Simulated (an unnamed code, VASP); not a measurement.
# ZnO in VASP and in the unnamed code

```
Zn O
1.0
     3.27074    0.00000    0.00000
    -1.63537    2.83254    0.00000
     0.00000    0.00000   17.50000
Zn O
2 2
Direct
  0.33333 0.66667 0.25714
  0.33333 0.16667 0.47714
  0.66667 0.33333 0.25714
  0.00000 0.50000 0.47714
```

Alike in both runs: task single point; functional PBE; dispersion D3(BJ); k mesh 9 × 9 × 1; occupations gaussian, width 0.05 eV; no spin polarisation.

|  | VASP | unnamed code |
| --- | --- | --- |
| version | VASP 6.6.1 | unnamed code |
| potentials or method | VASP PAW PBE potentials, release 64 (Zn, O) | scalar-relativistic, plane waves, PAW |
| plane-wave cutoff (eV) | 520 | 420 |
| valence electrons in the cell | 36 | 36 |

|  | VASP | unnamed code | unnamed code less VASP |
| --- | --- | --- | --- |
| gap on the k mesh at the Fermi level (eV) | 1.30 | 1.30 | -0.001 |
| least direct gap on the mesh (eV) | 1.30 | 1.30 | -0.001 |
| rms of the force components (eV/Å) | 0.039 | 0.039 | +0.0003 |

Cost of the runs:

- unnamed code: 12 s of wall time on 1 thread of an Intel Xeon Platinum 8259CL (Skylake/Cascade Lake), started by `dft run input.yaml --threads 1 --pin off --max-ram 3072MiB --backend cpu --events-out ev --progress --plain --runs-dir out`.

Each time is that of a single run on a shared host, so it is rough. A time includes anything else that the run computed. The unnamed code was a development build.
